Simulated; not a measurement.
All numbers below come from DFT PBE, scalar-relativistic, plane waves, PAW. All cells share a 420 eV cutoff and Γ-centred k meshes spaced at most about 0.3 Å⁻¹ (about 0.25 or finer for metals, 2π included). No spin polarisation in the final relaxations.

These are static total energies at zero pressure. All come from trial cells, and lower structures may exist.

Question: Which of these relaxed structures of Si3F is the lowest in energy?
1.

Space group Pm-3m (No. 221). a = 3.832 Å, b = 3.832 Å, c = 3.832 Å, α = 90.00°, β = 90.00°, γ = 90.00°
```
atom  site  symmetry       x       y       z
  Si    3c    4/mm.m  0.0000  0.5000  0.5000
   F    1a      m-3m  0.0000  0.0000  0.0000
```

2.

Space group Im-3m (No. 229). a = 4.926 Å, b = 4.926 Å, c = 4.926 Å, α = 90.00°, β = 90.00°, γ = 90.00°
```json
{"atom": "Si", "site": "6b", "symmetry": "4/mm.m", "x": "0.5000", "y": "0.0000", "z": "0.0000"}
{"atom": "F", "site": "2a", "symmetry": "m-3m", "x": "0.0000", "y": "0.0000", "z": "0.0000"}
```

3.

Space group P4/mmm (No. 123). a = 4.598 Å, b = 4.598 Å, c = 2.658 Å, α = 90.00°, β = 90.00°, γ = 90.00°
```csv
atom,site,symmetry,x,y,z
Si,2f,mmm.,0.0000,0.5000,0.0000
Si,1b,4/mmm,0.0000,0.0000,0.5000
F,1d,4/mmm,0.5000,0.5000,0.5000
```

4.

Space group Fm-3m (No. 225). a = 5.987 Å, b = 5.987 Å, c = 5.987 Å, α = 90.00°, β = 90.00°, γ = 90.00°
| atom | site | symmetry | x | y | z |
| --- | --- | --- | --- | --- | --- |
| Si | 8c | -43m | 0.2500 | 0.2500 | 0.7500 |
| Si | 4a | m-3m | 0.0000 | 0.0000 | 0.0000 |
| F | 4b | m-3m | 0.5000 | 0.0000 | 0.0000 |

Answer: 4. It has the BiF3 (D0_3) type, space group Fm-3m (No. 225); the next, 2, with space group Im-3m (No. 229), lies 50 meV/atom higher. Counting Si atoms around F (those within 1.25 times the shortest such distance or 1.15 times the sum of covalent radii, 1.27 where that leaves under three; a plus sign parts nearer from farther groups; the shortest distance is added where it exceeds 1.18 times the sum of covalent radii), the lowest has F 8+6 from 2.6 Å and the next has F 6 from 2.5 Å. The next holds Si–Si bonds in all directions (shortest 2.46 Å); in the lowest the shortest Si–Si distance is 2.59 Å, near bonding range too.

In Fm-3m, Im-3m, P4/mmm, Pm-3m an odd number of electrons in the primitive cell allows no gap without spin; a larger cell or a magnetic state could open one. Cells relaxed within their symmetry can be saddle points. Some candidate types were left out of the draw beforehand, so a known form may be missing.

Time and hardware: 4 of the runs behind this (PBE cell relaxation; inputs of 4 atoms) needed 18 to 31 s of wall time each, on one thread of Arm Neoverse V1. Launch command: `dft run input.yaml --threads 1 --pin off --max-ram 2560MiB --backend cpu --events-out ev --progress --plain --runs-dir out`. The hosts were shared, so the times are rough. The program was a development build.
